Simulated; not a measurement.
**Gaps and volumes of ordered (Ge,Sn)Te (rocksalt)**

Small ordered supercells, each relaxed with r2SCAN in a plane-wave code; x is the share of Sn. They stand for particular orderings, not for the random alloy. All cells are spin-unpolarised, without nuclear motion, and some may be hypothetical.

SnGeTe2 (R-3m, 4 atoms):
Space group R-3m:H (No. 166). a = 4.362 Å, b = 4.362 Å, c = 21.444 Å, α = 90.00°, β = 90.00°, γ = 120.00°

| atom | site | symmetry | x | y | z |
| --- | --- | --- | --- | --- | --- |
| Ge | 3a | -3m | 0.0000 | 0.0000 | 0.0000 |
| Sn | 3b | -3m | 0.3333 | 0.6667 | 0.1667 |
| Te | 6c | 3m | 0.0000 | 0.0000 | 0.2558 |

SnGeTe2 (P4/mmm, 4 atoms):
Space group P4/mmm (No. 123). a = 4.371 Å, b = 4.371 Å, c = 6.189 Å, α = 90.00°, β = 90.00°, γ = 90.00°
```csv
atom,site,symmetry,x,y,z
Ge,1a,4/mmm,0.0000,0.0000,0.0000
Te,1b,4/mmm,0.0000,0.0000,0.5000
Sn,1d,4/mmm,0.5000,0.5000,0.5000
Te,1c,4/mmm,0.5000,0.5000,0.0000
```

Sn3GeTe4 (Pm-3m, 8 atoms):
Space group Pm-3m (No. 221). a = 6.270 Å, b = 6.270 Å, c = 6.270 Å, α = 90.00°, β = 90.00°, γ = 90.00°
```json
{"atom": "Ge", "site": "1a", "symmetry": "m-3m", "x": "0.0000", "y": "0.0000", "z": "0.0000"}
{"atom": "Te", "site": "1b", "symmetry": "m-3m", "x": "0.5000", "y": "0.5000", "z": "0.5000"}
{"atom": "Sn", "site": "3c", "symmetry": "4/mm.m", "x": "0.5000", "y": "0.5000", "z": "0.0000"}
{"atom": "Te", "site": "3d", "symmetry": "4/mm.m", "x": "0.0000", "y": "0.0000", "z": "0.5000"}
```

d is direct, i indirect.

| cell | x | volume (Å³/atom) | gap, PBE (eV) |
| --- | --- | --- | --- |
| SnGeTe2 (R-3m, 4 atoms) | 0.500 | 29.44 | 0.23 i (Γ → F) |
| SnGeTe2 (P4/mmm, 4 atoms) | 0.500 | 29.57 | 0 |
| Sn3GeTe4 (Pm-3m, 8 atoms) | 0.750 | 30.81 | 0.02 i (R–M (0.10) → R–X (0.10)) |

(1) Which of the orderings at x = 0.500 has the lowest r2SCAN energy?

## Answers

(1) SnGeTe2 (R-3m, 4 atoms); above it SnGeTe2 (P4/mmm, 4 atoms) by 23 meV an atom.

Spin-orbit coupling is left out, which matters wherever the heavy atoms make up the band edges.

Where an edge lies off the special points, it is a point of the mesh or the k point where a search put PBE's edge or least direct gap, reused for the other functionals, whose own edges may lie a little apart.

Gaps or overlaps of about a tenth of an eV are at the limit of these meshes: between the points read a gap can be smaller or closed.

Wall time of the runs: PBE band structure (3 runs, 4 to 8 atoms), 9 to 13 s each; r2SCAN single point (2 runs, 4 atoms), 12 to 19 s each; PBE relaxation (3 runs, 4 to 8 atoms), 25 to 29 s each; r2SCAN relaxation (3 runs, 4 to 8 atoms), 32 to 45 s each. They ran on 2 threads of AMD EPYC 7R13 (Zen 3) or AMD EPYC 7R43 (Zen 3), where recorded. Launch command of the longest: `dft run input.yaml --threads 2 --pin off --max-ram 2211MiB --backend cpu --events-out ev --progress --plain --runs-dir out`. The times give a sense of scale, and aren't a controlled comparison. Some hosts were shared, so the times are rough. The program was a development build.
